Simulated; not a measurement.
All numbers below come from an electronic-structure code, DFT PBE, scalar-relativistic, plane waves, PAW. Settings: cutoff 420 eV, Γ-centred meshes spaced at most about 0.3 Å⁻¹, and about 0.25 Å⁻¹ or finer for metals (2π included), Gaussian smearing. Spin is collinear.

Each guess is relaxed in cell and atoms at zero pressure, on a coarse mesh first where it starts far from rest and then on a converged one. The steps can't lower the symmetry of the start, but it can rise. Energies are static (0 K, no zero-point motion).

Two unrelaxed guesses for MnSi4:

A. (collinear spin from parallel moments)

```xyz
5
Lattice="-2.2033 2.2033 4.5771 2.2033 -2.2033 4.5771 2.2033 2.2033 -4.5771" Properties=species:S:1:pos:R:3 pbc="T T T"
Mn    0.0000    0.0000    0.0000
Si    0.0000    0.0000    7.1404
Si    0.0000    2.2033    0.0000
Si    2.2033    0.0000    0.0000
Si    0.0000    0.0000    2.0138
```

B. (collinear spin from parallel moments)

```xyz
5
Lattice="3.5773 0.0000 0.0000 -1.7886 3.0980 0.0000 0.0000 0.0000 6.4713" Properties=species:S:1:pos:R:3 pbc="T T T"
Mn    0.0000    0.0000    3.2356
Si    1.7886    0.0000    0.0000
Si   -0.8943    1.5490    0.0000
Si    0.8943    1.5490    0.0000
Si    0.0000    0.0000    0.0000
```

**Question.** Which guess leads to the lower structure, and by how much?

**Answer.** A ends lower, by 0.44 eV/atom. A: I4/mmm at 17.8 Å³/atom → I4/mmm at 15.4 Å³/atom; B: P6/mmm at 14.3 Å³/atom → P6/mmm at 20.7 Å³/atom. Counting Si atoms around Mn (those within 1.25 times the shortest such distance or 1.15 times the sum of covalent radii), the end of A has Mn 6 and the end of B has Mn 2. The end of B holds Si–Si nets (shortest 2.54 Å); in the end of A the shortest Si–Si distance is 2.69 Å, near bonding range too. End of A. Conventional cell: a = 4.585 Å, c = 7.343 Å. Around Mn lie 6 Si at 2.27–2.29 Å; around Si on a site of symmetry 4mm lie 1 Mn at 2.27 Å and 5 Si at 2.69–2.80 Å; Si on a site of symmetry mmm has 2 Mn at 2.29 Å and 4 Si at 2.69 Å. End of B. Conventional cell: a = 5.079 Å, c = 4.636 Å. Mn is surrounded by 2 Si at 2.32 Å; Si on a site of symmetry mmm is surrounded by 6 Si at 2.54 Å; Si on a site of symmetry 6/mmm is surrounded by 2 Mn at 2.32 Å and 6 Si at 2.54 Å.

Ends held by symmetry can be saddle points. Neither end is the lowest form computed: that has space group Im-3m (No. 229) and lies 0.35 eV/atom below the better end. Even the lowest of the cells shown lies +0.46 eV/atom against the elements. The magnetic state reached may not be the lowest. Some candidate types were left out of the draw beforehand, so a known form may be missing.
